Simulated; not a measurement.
# NbInO4: one run, from forces to fields

Aim: for NbInO4, a structure type of another compound, with these elements put in, find whether it is a metal or has a gap, how the charge is shared and how far the cell is from equilibrium. The atoms and the cell stay fixed.

All numbers below are computed with an electronic-structure code (DFT, r2SCAN, no spin polarisation, plane waves, PAW).

## Step 1: The structure

It takes space group P2/c (No. 13, monoclinic). The conventional cell has a = 4.799 Å, b = 5.738 Å, c = 5.124 Å, α = 90.00°, β = 91.43°, γ = 90.00°. Around O (site symmetry 1) lie 1 Nb at 1.88 Å and 2 In at 2.13 to 2.21 Å. O (site symmetry 1) is surrounded by 2 Nb at 1.97 to 2.11 Å and 1 In at 2.10 Å. Nb (site symmetry 2) is surrounded by 6 O at 1.88 to 2.11 Å. In (site symmetry 2) is surrounded by 6 O at 2.10 to 2.21 Å.

Its coordinates follow in the input file.

Its first density is an earlier solution for the same cell, read from a checkpoint.

## Step 2: The run

File input.yaml:

```yaml
crystal:
  lattice:
    - [4.798839, 0.0, 0.0]
    - [0.0, 5.737574, 0.0]
    - [-0.127426, 0.0, 5.122023]
  atoms:
    - { symbol: O, position: [0.23977, 0.11908, 0.59863] }
    - { symbol: O, position: [0.76023, 0.11908, 0.90137] }
    - { symbol: O, position: [0.76023, 0.88092, 0.40137] }
    - { symbol: O, position: [0.23977, 0.88092, 0.09863] }
    - { symbol: O, position: [0.28482, 0.39701, 0.06319] }
    - { symbol: O, position: [0.71518, 0.39701, 0.43681] }
    - { symbol: O, position: [0.71518, 0.60299, 0.93681] }
    - { symbol: O, position: [0.28482, 0.60299, 0.56319] }
    - { symbol: Nb, position: [0.5, 0.67397, 0.25] }
    - { symbol: Nb, position: [0.5, 0.32603, 0.75] }
    - { symbol: In, position: [0.0, 0.17845, 0.25] }
    - { symbol: In, position: [0.0, 0.82155, 0.75] }
  symmetry: { tolerance: 0.0003 }
kpoints:
  mp_grid: { grid: [5, 5, 5], shift: [0, 0, 0] }
  band_path:
    path:
      - [0.0, 0.0, 0.0]
      - [0.0, 0.5, 0.0]
      - [0.0, 0.5, 0.5]
      - [0.0, 0.0, 0.5]
      - [0.0, 0.0, 0.0]
      - [-0.5, 0.0, 0.5]
      - [-0.5, 0.5, 0.5]
      - [0.0, 0.5, 0.0]
      - [-0.5, 0.5, 0.0]
      - [-0.5, 0.0, 0.0]
      - [0.0, 0.0, 0.0]
    npoints: 6
magnetization:
  spin_polarized: false
scf:
  occupations: { method: fermi_dirac }
  lower_state_search: "off"
  max_iter: 200
hamiltonian:
  pseudopotentials: { kind: paw }
  xc: r2scan
basis:
  ecutwfc: 500
  fft_grid_basis: typed
output:
  forces: true
  stress: true
  eigenvalues: true
  bader: true
  populations: true
  elf: true
  write_potential: true
  volumetric_format: npy
  dos:
    e_range: [-12, 8]
    de: 0.05
    projected: { site_lists: { In: [In], Nb: [Nb], O: [O] } }
checkpoint:
  read: saved_state
```

The program printed:

```text
Warning: RAYON_NUM_THREADS=1 ignored (pool sized by the plan → 1); use --threads N
Engine: dft, x86_64-unknown-linux-gnu
Pseudopotentials: kind: paw
Pseudopotential: O, paw, valence charge 6, recommended cutoff 500 eV (meta_gga), O.paw
Pseudopotential: Nb, paw, valence charge 13, recommended cutoff 500 eV (meta_gga), Nb.paw
Pseudopotential: In, paw, valence charge 13, recommended cutoff 500 eV (meta_gga), In.paw
Functional definition: r2SCAN
  parameter k0 = 0.174
  parameter k1 = 0.065
  parameter a1 = 4.9479
  exchange = r2scan_x(k0 = k0, k1 = k1, a1 = a1)
  correlation = r2scan_c
Crystal: 12 atoms, lattice volume = 141.028 Å³
Basis set: ecut = 500 eV, 3591 PW (Γ), exchange–correlation on 144×180×160 points (64 copies of the dense FFT grid, shifted against one another)
Bands: 62, of which v1, the nominal top of the filled ones, is band 50 counted from 1 (49 counted from 0)
Symmetry: 4 space group operations
Space group: P2/c (ITA 13), of the structure as read, at distance tolerance 1.6e-3 Å
k-points: 39 of 125
Non-local potential: O, projectors of the file, l = 0: 2, l = 1: 2, l = 2: 1
Non-local potential: Nb, projectors of the file, l = 0: 3, l = 1: 2, l = 2: 2, l = 3: 1
Non-local potential: In, projectors of the file, l = 0: 2, l = 1: 2, l = 2: 2, l = 3: 2
PAW form: soft (Blöchl's): semilocal exchange-correlation on the pseudo side does not see the compensation charge
PAW frozen core: O, regenerated for the run's functional (the file was generated under x = pbe(κ = 0.804, μ = 0.2195149727645171), c = pbe(β = 0.06672455060314922))
PAW frozen core: Nb, regenerated for the run's functional (the file was generated under x = pbe(κ = 0.804, μ = 0.2195149727645171), c = pbe(β = 0.06672455060314922))
PAW frozen core: In, regenerated for the run's functional (the file was generated under x = pbe(κ = 0.804, μ = 0.2195149727645171), c = pbe(β = 0.06672455060314922))
PAW one-centre angular grid: O, 302 points (default); XC on 160 Gauss nodes
PAW one-centre angular grid: Nb, 590 points (default); XC on 160 Gauss nodes
PAW one-centre angular grid: In, 590 points (default); XC on 289 of its mesh's 2783 points in the sphere
Initial density: read from a saved state, or passed on in memory by an earlier SCF of this step, an earlier step, the calling program or the single point that the run made first
Initial wavefunctions: pseudopotential atomic-orbital guess
Functional: x = r2scan, c = r2scan; τ floored in thin density (d = 2e-4 eV/Å³)
iter 1 solved again at ethr=3.92e-7 eV; its pass at ethr=3.10e-3 eV (dr2=3.92e-4 eV) is discarded
SCF iter   1: F=-24908.793312 eV  HF=-24908.790812 eV  |F-HF|=2.50e-3  |Δ(HF+E_count)|=         —  Δρ=8.00e-4  dr2=3.42e-4  dr2_τ=8.89e-4  ethr=3.92e-7  ⟨swp⟩=3.0  Hψ=15985  notcnv=0
preconditioner: auto → Resta (q_TF=auto, 2.576 Å⁻¹)  ε∞=5.1  [insulator: Δε(μ)=3.966 eV  Ē_g=14.168 eV  σ=0.100 eV  W_gap=1.00  n_scr=38 (ndim 8)  ℏωp=28.7 eV  f_vac=0.026  D(μ)=0.00/eV (n_scr^D=0)  ε∞_Penn≈5.1]
SCF iter   2: F=-24908.793471 eV  HF=-24908.793204 eV  |F-HF|=2.66e-4  |Δ(HF+E_count)|=   2.39e-3  Δρ=4.20e-4  dr2=8.15e-5  dr2_τ=1.14e-4  ethr=3.42e-7  ⟨swp⟩=2.0  Hψ=4145  notcnv=0
SCF iter   3: F=-24908.793484 eV  HF=-24908.793458 eV  |F-HF|=2.62e-5  |Δ(HF+E_count)|=   2.53e-4  Δρ=1.56e-4  dr2=2.10e-5  dr2_τ=1.24e-5  ethr=8.15e-8  ⟨swp⟩=2.6  Hψ=4028  notcnv=0
SCF iter   4: F=-24908.793489 eV  HF=-24908.793488 eV  |F-HF|=9.88e-7  |Δ(HF+E_count)|=   3.03e-5  Δρ=3.50e-5  dr2=1.18e-6  dr2_τ=4.90e-7  ethr=2.10e-8  ⟨swp⟩=2.0  Hψ=3367  notcnv=0
SCF iter   5: F=-24908.793489 eV  HF=-24908.793489 eV  |F-HF|=8.43e-8  |Δ(HF+E_count)|=   1.26e-6  Δρ=1.58e-5  dr2=2.74e-7  dr2_τ=7.67e-8  ethr=1.18e-9  ⟨swp⟩=2.0  Hψ=3956  notcnv=0
SCF iter   6: F=-24908.793489 eV  HF=-24908.793489 eV  |F-HF|=5.72e-9  |Δ(HF+E_count)|=   5.28e-8  Δρ=5.06e-6  dr2=1.97e-8  dr2_τ=7.68e-9  ethr=1.00e-10  ⟨swp⟩=9.0  Hψ=15383  notcnv=0
SCF 1 converged in 6 iterations: F = -24908.793489 eV  dr2 = 1.97e-8
NSCF: frozen V_eff on 61 k-points
SCF converged after 6 iterations
Free energy (F): -24908.793489 eV
Harris-Foulkes:  -24908.793489 eV  (|F-HF|=5.72e-9)
Internal energy: -24908.793489 eV  (E = F + TS)
E sigma→0 (E₀):  -24908.793489 eV
Fermi energy:    10.865169 eV
--- Per-component energies (eV) ---
  E_band       = -355.287982
  E_kinetic    = 2697.290574
  E_local      = -6425.853033  (includes V_loc(G=0)·N_el)
  E_nonlocal   = 1352.957569
  E_hartree    = 2305.040409
  E_xc         = -1327.666611
  E_vxc        = -1529.743277  (∫ρ·V_xc dr)
  E_paw        = -15842.388570  (= ΣΔE_a)
  E_vpaw       = -1157.320538  (= ΣTr[D̂ρ^β])
  E_aug_tail   = 0.008281  (compensation charges beyond the density's cutoff)
  E_vtau       = 97.289346  (kinetic-family band-sum trace: ∫τ·v_τ [+ j·A + Jᵃ·Aᵃ] dr)
  E_ewald      = -7669.472810
  E_core_change = 1.290703  (= ΣΔE_core)
  E_smearing   = -0.000000  (= −TS)
  E_closure    = 0.000000  (closes the sum)
  Σ components = -24908.793489   (vs F -24908.793489, Δ=0.00e0)
--- Forces (eV/Å), atoms counted from 1 ---
  atom   1  O     -0.01183935    -0.08305649    -0.00993338
  atom   2  O      0.01183935    -0.08305649     0.00993338
  atom   3  O      0.01183935     0.08305649     0.00993338
  atom   4  O     -0.01183935     0.08305649    -0.00993338
  atom   5  O     -0.16708487    -0.04077563    -0.01638574
  atom   6  O      0.16708487    -0.04077563     0.01638574
  atom   7  O      0.16708487     0.04077563     0.01638574
  atom   8  O     -0.16708487     0.04077563    -0.01638574
  atom   9  Nb     0.00000000     0.25769610    -0.00000000
  atom  10  Nb    -0.00000000    -0.25769610     0.00000000
  atom  11  In     0.00000000     0.07712765    -0.00000000
  atom  12  In    -0.00000000    -0.07712765     0.00000000
  max |Σ_I F_I| component: 0.00e0 eV/Å
--- Stress (GPa, compression-positive) ---
        6.577946       0.000000       0.694037
        0.000000       6.557642       0.000000
        0.694034       0.000000       6.707490
  P = ⅓ Tr σ = 6.6144 GPa (66.144 kbar)
--- Band table (eV; the first three rows and the last of 39) ---
  k-point 0: bands = ["-47.1458", "-47.1138", "-22.8100", "-22.7021", "-22.6604", "-22.5457", "-22.5336", "-22.4787", "-9.7950", "-9.0509", "-8.6730", "-8.6478", "-8.6462", "-8.3844", "-8.0942", "-7.9880", "-3.5843", "-3.5555", "-3.5114", "-3.4964", "-3.3760", "-3.3655", "-3.3553", "-3.3444", "-3.2005", "-2.9857", "3.2709", "3.4123", "4.0302", "4.7275", "4.8220", "5.2325", "5.2643", "5.6940", "6.0804", "6.1632", "6.3647", "6.6177", "6.7864", "7.1343", "7.1552", "7.2036", "7.2642", "8.0214", "8.1040", "8.1593", "8.2945", "8.3805", "8.6632", "8.7262", "12.9964", "13.4668", "13.5009", "13.5653", "13.9409", "14.4648", "14.6022", "16.3012", "17.5902", "17.8490", "18.0308", "18.4166"]
  k-point 1: bands = ["-47.1428", "-47.1168", "-22.8062", "-22.7199", "-22.6526", "-22.5717", "-22.5077", "-22.4744", "-9.6691", "-9.0127", "-8.8709", "-8.8028", "-8.3903", "-8.3262", "-8.1459", "-8.0661", "-3.5964", "-3.5432", "-3.4963", "-3.4648", "-3.4225", "-3.3906", "-3.3416", "-3.3414", "-3.2035", "-2.9993", "3.2523", "3.4097", "4.2242", "4.7300", "4.8052", "4.9123", "5.4616", "5.6773", "6.0416", "6.3591", "6.4248", "6.6324", "6.7885", "6.8954", "6.9619", "7.1192", "7.7683", "7.7858", "7.8341", "8.2621", "8.3984", "8.5106", "8.6880", "8.7023", "13.0348", "13.1264", "13.4755", "13.4788", "14.1878", "14.2684", "14.9764", "16.3766", "17.1454", "18.0112", "18.3866", "18.4163"]
  k-point 2: bands = ["-47.1347", "-47.1248", "-22.7897", "-22.7572", "-22.6314", "-22.6026", "-22.4826", "-22.4715", "-9.3403", "-8.9976", "-8.9904", "-8.9854", "-8.4488", "-8.3358", "-8.1131", "-8.0764", "-3.5818", "-3.5364", "-3.5315", "-3.5013", "-3.3995", "-3.3813", "-3.3551", "-3.3480", "-3.1508", "-3.0558", "3.2139", "3.2983", "4.6134", "4.7852", "4.9509", "5.1612", "5.3493", "5.7143", "5.8592", "5.8968", "5.9782", "6.5907", "6.7788", "6.9751", "7.0800", "7.2923", "7.7613", "7.8640", "8.1241", "8.3291", "8.3527", "8.5020", "8.6423", "8.6729", "12.8450", "13.0305", "13.4618", "13.5114", "13.9017", "14.1210", "15.8712", "16.3390", "17.1649", "17.6887", "18.5085", "18.6198"]
  k-point 38: bands = ["-47.1426", "-47.1169", "-22.8055", "-22.7172", "-22.6554", "-22.5776", "-22.5107", "-22.4728", "-9.2920", "-9.1919", "-8.8268", "-8.7856", "-8.6146", "-8.4399", "-8.1066", "-8.0523", "-3.5971", "-3.5580", "-3.5048", "-3.4872", "-3.4119", "-3.3685", "-3.3498", "-3.3399", "-3.2071", "-2.9708", "3.0229", "3.9266", "4.4583", "4.5608", "4.9855", "5.0784", "5.2912", "5.7645", "5.8021", "6.1937", "6.4949", "6.5662", "6.8752", "6.9243", "7.1047", "7.3743", "7.5321", "7.7000", "7.9022", "8.0246", "8.0581", "8.3318", "8.5060", "8.6325", "13.1556", "13.2326", "13.6525", "13.7424", "13.9808", "14.2781", "15.3517", "16.3225", "17.4470", "17.7775", "18.4643", "18.5911"]
--- Löwdin populations: 12 sites ---
  site symbol       q [e]
     0      O      6.6742
     1      O      6.6742
     2      O      6.6742
     3      O      6.6742
     4      O      6.7063
     5      O      6.7063
     6      O      6.7063
     7      O      6.7063
     8     Nb     11.2956
     9     Nb     11.2956
    10     In     11.7282
    11     In     11.7282
  spilling = 0.004304 (of n_electrons = 100.000000)
--- Bader charges: 12 sites ---
  site symbol  charge [e]  shift [e]
     0      O     -1.2168     0.0024
     1      O     -1.2168     0.0024
     2      O     -1.2168     0.0024
     3      O     -1.2168     0.0024
     4      O     -1.2590     0.0015
     5      O     -1.2590     0.0015
     6      O     -1.2590     0.0015
     7      O     -1.2590     0.0015
     8     Nb      2.8950     0.0050
     9     Nb      2.8950     0.0050
    10     In      2.0567     0.0027
    11     In      2.0567     0.0027
  estimated error of the sums over rays = 5.1e-4 e
```

Run time: 4.6 min. Hardware: 1 thread of an x86-64 CPU, shared host; peak memory 0.94 GiB.

## Step 3: How far from equilibrium

Sizes of the largest forces and where they point against the nearest neighbour:

```tsv
atom	force (eV/Å)	nearest	distance (Å)	direction
Nb9	0.258	O3	1.88	(others are as near)
Nb10	0.258	O1	1.88	(others are as near)
O5	0.173	Nb10	1.97	across
O6	0.173	Nb10	1.97	across
O7	0.173	Nb9	1.97	across
O8	0.173	Nb9	1.97	across
O4	0.084	Nb9	1.88	away from it
O1	0.084	Nb10	1.88	away from it
```

Principal stresses (compression positive): 5.95, 6.56, 7.34 GPa; their mean, the pressure, is 6.61 GPa.

## Step 4: Bands along the path

From bands.tsv, levels at the corners of the path, in eV from the valence-band top on the mesh:

```tsv
point	band 48	band 49	band 50	band 51	band 52	band 53
Γ	-0.46	-0.18	-0.12	4.15	4.62	4.66
Z	-0.52	-0.33	-0.05	4.03	4.75	4.83
D	-0.50	-0.30	-0.30	4.21	4.21	4.88
B	-0.41	-0.20	-0.20	4.06	4.06	4.65
Γ	-0.46	-0.18	-0.12	4.15	4.62	4.66
A	-0.48	-0.15	-0.15	4.43	4.43	4.83
E	-0.81	-0.29	-0.29	4.59	4.59	4.65
Z	-0.52	-0.33	-0.05	4.03	4.75	4.83
C2	-0.51	-0.35	-0.19	4.52	4.68	4.69
Y2	-0.29	-0.23	-0.04	4.48	4.53	4.55
Γ	-0.46	-0.18	-0.12	4.15	4.62	4.66
```

The same bands between the corners:

```
distance (1/Å)  band 50  band 51
          0.00    -0.12     4.15
          0.18    -0.12     4.15
          0.36    -0.08     4.08
          0.55    -0.05     4.03
          0.75    -0.12     4.03
          0.96    -0.19     4.07
          1.16    -0.30     4.21
          1.34    -0.33     4.17
          1.53    -0.23     4.09
          1.71    -0.20     4.06
          1.91    -0.16     4.02
          2.12    -0.14     4.25
          2.32    -0.12     4.15
          2.62    -0.07     4.23
          2.91     0.02     4.17
          3.21    -0.15     4.43
          3.39    -0.18     4.48
          3.57    -0.26     4.58
          3.76    -0.29     4.59
          4.05    -0.13     4.16
          4.35    -0.15     4.09
          4.64    -0.05     4.03
          4.86    -0.23     4.15
          5.08    -0.26     4.37
          5.30    -0.19     4.52
          5.48    -0.13     4.51
          5.66    -0.06     4.48
          5.84    -0.04     4.48
          6.06    -0.06     4.42
          6.28    -0.11     4.24
          6.50    -0.12     4.15
```

## Step 5: Total and projected density of states

States per cell by energy window, from dos.tsv and pdos.tsv (tetrahedra; eV from the Fermi level):

```tsv
from	to	total	Nb d	O p
-6.5	-6.0	3.58	0.77	2.41
-6.0	-5.5	3.69	0.69	2.60
-5.5	-5.0	3.77	0.59	2.78
-5.0	-4.5	3.99	0.55	3.06
-4.5	-4.0	4.39	0.45	3.56
-4.0	-3.5	4.97	0.35	4.28
-3.5	-3.0	5.15	0.26	4.59
-3.0	-2.5	6.85	0.21	6.35
-2.5	-2.0	5.85	0.08	5.58
-2.0	-1.5	0.00	0.00	0.00
-1.5	-1.0	0.00	0.00	0.00
-1.0	-0.5	0.00	0.00	0.00
-0.5	0.0	0.00	0.00	0.00
0.0	0.5	0.00	0.00	0.00
0.5	1.0	0.00	0.00	0.00
1.0	1.5	0.00	0.00	0.00
1.5	2.0	0.01	0.00	0.00
2.0	2.5	3.05	2.08	0.41
2.5	3.0	4.80	3.33	1.02
3.0	3.5	3.72	2.44	0.96
3.5	4.0	0.45	0.27	0.12
4.0	4.5	0.78	0.19	0.16
```

On the mesh the valence top lies at -2.02 eV and the conduction bottom at 1.94 eV on this scale.

## Step 6: Charges

By element, from the tables in the log (a charge is positive for electrons lost): Löwdin charges also hold the electrons that the projection spills.

```tsv
element	atoms	Bader charge (e)	Bader volume (Å³)	Löwdin charge (e)
O	8	-1.26 to -1.22	12.5 to 12.7	-0.71 to -0.67
Nb	2	+2.89	8.9	+1.71
In	2	+2.06	11.1	+1.27
```

The Löwdin projection spills 0.4 % of the electrons and depends on the orbitals chosen; where it disagrees with Bader's partition, neither is an observable.

## Step 7: Maps of the fields

Maps in the plane spanned by a and c at height 0.881 along b (axes of the input's cell), one cell: a runs left to right (15 points from zero), c bottom to top (16 points), 91° apart. Near the nuclei they are pseudo-fields.

Valence density. Ten steps from '0' (0.02 e/Å³) to '9' (8.34 e/Å³), finer at the low end (step k begins (100^(k/10) - 1)/99 of the way up):
```
334443210011123
664321000011245
986310000001358
996310000001369
985310000001368
654211000012346
332111001234443
211110001367753
210000012579974
210111113589974
111222223468753
123454322345432
135786432222211
247998531111101
247997521000001
235776310001111
```

ELF. Values, 16 rows by 15 columns:
```
0.14 0.13 0.30 0.65 0.73 0.66 0.45 0.10 0.02 0.02 0.03 0.05 0.07 0.08 0.13
0.20 0.20 0.15 0.13 0.24 0.22 0.10 0.02 0.01 0.02 0.04 0.06 0.08 0.17 0.23
0.04 0.09 0.22 0.13 0.07 0.04 0.02 0.01 0.01 0.02 0.04 0.07 0.12 0.22 0.10
0.01 0.04 0.20 0.16 0.07 0.03 0.01 0.01 0.01 0.01 0.03 0.07 0.16 0.20 0.04
0.04 0.10 0.22 0.12 0.07 0.04 0.02 0.01 0.01 0.02 0.04 0.07 0.13 0.22 0.09
0.20 0.23 0.17 0.08 0.06 0.04 0.02 0.01 0.02 0.10 0.22 0.24 0.13 0.15 0.20
0.14 0.13 0.08 0.07 0.05 0.03 0.02 0.02 0.10 0.45 0.66 0.73 0.65 0.30 0.13
0.12 0.06 0.05 0.04 0.04 0.03 0.02 0.05 0.34 0.72 0.82 0.81 0.81 0.80 0.46
0.26 0.04 0.02 0.02 0.02 0.02 0.03 0.08 0.48 0.81 0.81 0.48 0.54 0.82 0.72
0.25 0.03 0.03 0.05 0.06 0.05 0.03 0.07 0.34 0.78 0.79 0.40 0.50 0.81 0.73
0.10 0.04 0.19 0.41 0.44 0.26 0.08 0.06 0.15 0.58 0.81 0.78 0.80 0.81 0.57
0.04 0.21 0.63 0.77 0.77 0.65 0.24 0.08 0.08 0.24 0.65 0.77 0.77 0.63 0.21
0.10 0.57 0.81 0.80 0.78 0.81 0.58 0.15 0.06 0.08 0.26 0.44 0.41 0.19 0.04
0.25 0.73 0.81 0.50 0.40 0.79 0.78 0.34 0.07 0.03 0.05 0.06 0.05 0.03 0.03
0.26 0.72 0.82 0.54 0.48 0.81 0.81 0.48 0.08 0.03 0.02 0.02 0.02 0.02 0.04
0.12 0.46 0.80 0.81 0.81 0.82 0.72 0.34 0.05 0.02 0.03 0.04 0.04 0.05 0.06
```

Atoms within 0.2 Å of the plane, in fractions of a and c: O at (0.76, 0.40), O at (0.24, 0.10).

Scans along the contacts give these minima of the density:

```tsv
contact	length (Å)	minimum at (fraction)	density (e/Å³)	ELF
O1–Nb10	1.877	deep in a PAW sphere	–	–
O5–In11	2.103	0.50	0.562	0.15
```

```
fraction  O1–Nb10  O5–In11
     0.2     5.02      4.1
     0.3     2.64     1.75
     0.4     1.38    0.791
     0.5     1.17    0.562
     0.6        2     1.02
     0.7     3.74     2.92
     0.8     5.08     6.64
```

(Smooth valence density in e/Å³ at fractions of each contact.)

## Step 8: Outcome

| quantity | value |
| --- | --- |
| largest force | 0.258 eV/Å on Nb |
| pressure | 6.6 GPa |
| formation energy (elements from separate runs) | -2.50 eV/atom |
| gap (mesh and path) | 3.94 eV, indirect |
| least direct gap | 4.07 eV |
| Bader charges | O -1.26 to -1.22, Nb +2.89, In +2.06 e |

In words: It is gapped: 3.94 eV, with the least direct gap at 4.07 eV; within 0.7 eV of the edges the states project mainly on O p (95 %) below and Nb d (69 %) and O p (16 %) above. Gaps from semilocal functionals tend to lie below the measured ones. Set against separate runs on the elements (O2 molecule, Nb bcc, In body-centred tetragonal), it forms at -2.50 eV per atom, so it holds against falling apart into elements. The atoms are not at rest: the largest force, 0.26 eV/Å, acts on Nb. At 6.6 GPa the cell is compressed and would expand, and unequal principal stresses would change its shape.
